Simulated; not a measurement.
## Energy, volume and coordination in Hf4H3

The calculation used an electronic-structure code, DFT PBE, scalar-relativistic, plane waves, PAW. All cells share a 420 eV cutoff and Γ-centred k meshes spaced about 0.3 Å⁻¹ or finer (0.25 for metals, 2π included). No spin polarisation.

All energies are static (0 K, no zero-point motion). Rows are sorted by volume; energies count from the lowest form computed. Coordination counts H atoms around Hf (those within 1.25 times the shortest such distance or 1.15 times the sum of covalent radii, 1.27 where that leaves under three; a plus sign parts nearer from farther groups; the shortest distance is added where it exceeds 1.18 times the sum of covalent radii; a slash parts the counts of unlike sites).

```tsv
row	form	source	atoms	coordination	V (Å³/atom)	gap on mesh (eV)	ΔE (meV/atom)
1	Cmmm	invented	7	Hf 4/5	13.3	0	?
2	R-3m	invented	7	Hf 3/1+3	13.8	0	107
3	P3m1	invented	7	Hf 1/1 from 3.4 Å/4/7	14.0	0	41
4	P-42m	invented	7	Hf 3	14.2	0	0
5	P-43m	invented	7	Hf 3	14.3	0	44
```

The cell of row 1:

```
Hf H
1.0
     3.17353   -4.63398    0.00000
     3.17353    4.63398    0.00000
     0.00000    0.00000    3.16204
Hf H
4 3
Direct
  0.25461 0.25461 0.50000
  0.74539 0.74539 0.50000
  0.74795 0.25205 0.00000
  0.25205 0.74795 0.00000
  0.50000 0.00000 0.50000
  0.00000 0.50000 0.50000
  0.00000 0.00000 0.00000
```

Q: How far above the lowest form does the open row lie?

A: 111 meV/atom, which puts it level, within the accuracy, with row 2, the highest in the table. Counting H atoms around Hf, row 1 has Hf 4/5 and the lowest form (row 4) has Hf 3.

An observed structure of this formula, if there is one, may be missing.

The k mesh leaves some 4 meV/atom of noise in the energy of each metallic cell. These runs have no spin–orbit coupling, which can matter for Hf. With hydrogen, zero-point motion can shift such differences by 10 meV/atom or more. Cells relaxed within their symmetry can be saddle points. Some candidate types were left out of the draw beforehand, so a known form may be missing.

Wall times, where recorded: PBE cell relaxation (10 runs, 7 atoms), 10 s to 2.3 min each on one thread; PBE phonon run, 14 min on 3 threads. They ran on AMD EPYC 9R45 (Zen 5). Launch command of the longest: `dft run input.yaml --threads 3 --pin off --max-ram 7680MiB --backend cpu --events-out ev --progress --plain --runs-dir out`. Each time covers all that its run computed. The hosts were shared with other jobs. The program was a development build.
